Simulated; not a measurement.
Ribbons are cut from the relaxed SnS2 monolayer (P-3m1, bond 2.60 Å, gap on the mesh 1.57 eV); N counts dimer lines (armchair) or zigzag chains, and the edge energy is per length, the mean of both edges over the sheet.

The calculation used DFT PBE, scalar-relativistic, plane waves, PAW.

Cutoff 420 eV; k points 1×1×5 on the computed 21-atom cell (Γ-centred); Gaussian smearing, width 0.05 eV; no spin polarisation.

Start (armchair, N = 7):

```
Sn S
1.0
    20.10000    0.00000    0.00000
     0.00000   12.30000    0.00000
     0.00000    0.00000    6.41129
Sn S
7 14
Direct
  0.68416 0.50000 0.33333
  0.77624 0.50000 0.83333
  0.50000 0.50000 0.33333
  0.59208 0.50000 0.83333
  0.31584 0.50000 0.33333
  0.40792 0.50000 0.83333
  0.22376 0.50000 0.83333
  0.77624 0.62021 0.16667
  0.59208 0.62021 0.16667
  0.68416 0.62021 0.66667
  0.40792 0.62021 0.16667
  0.50000 0.62021 0.66667
  0.22376 0.62021 0.16667
  0.31584 0.62021 0.66667
  0.68416 0.37979 0.00000
  0.77624 0.37979 0.50000
  0.50000 0.37979 0.00000
  0.59208 0.37979 0.50000
  0.31584 0.37979 0.00000
  0.40792 0.37979 0.50000
  0.22376 0.37979 0.50000
```

Problem. Relax it.

Solution. The free energy falls by 77 meV/atom.

```
edge energy (eV/Å)   : 0.166
period (Å)           : 6.402
gap on the mesh (eV) : 1.44
```

Relaxed structure:
```
Sn S
1.0
    20.10000    0.00000    0.00000
     0.00000   12.30000    0.00000
     0.00000    0.00000    6.40205
Sn S
7 14
Cartesian
  13.9303 6.1500 2.1340
  15.2555 6.1500 5.3350
  10.0500 6.1500 2.1340
  11.8404 6.1500 5.3350
  6.1697 6.1500 2.1340
  8.2596 6.1500 5.3350
  4.8445 6.1500 5.3350
  15.8580 7.3743 0.8729
  11.9457 7.5945 1.0456
  13.6781 7.7113 4.1956
  8.1543 7.5945 1.0456
  10.0500 7.6539 4.2581
  4.2420 7.3743 0.8729
  6.4219 7.7113 4.1956
  13.6781 4.5887 0.0724
  15.8580 4.9257 3.3951
  10.0500 4.6461 0.0099
  11.9457 4.7055 3.2224
  6.4219 4.5887 0.0724
  8.1543 4.7055 3.2224
  4.2420 4.9257 3.3951
```

An odd mesh misses points on the zone edge, so a gap read on it can be too wide.

Edges run without spin may have a lower magnetic state.

Time: 2.5 min on 4 threads of Intel(R) Xeon(R) Platinum 8259CL CPU @ 2.50GHz (Skylake/Cascade Lake) (shared host), peak memory 3.1 GiB.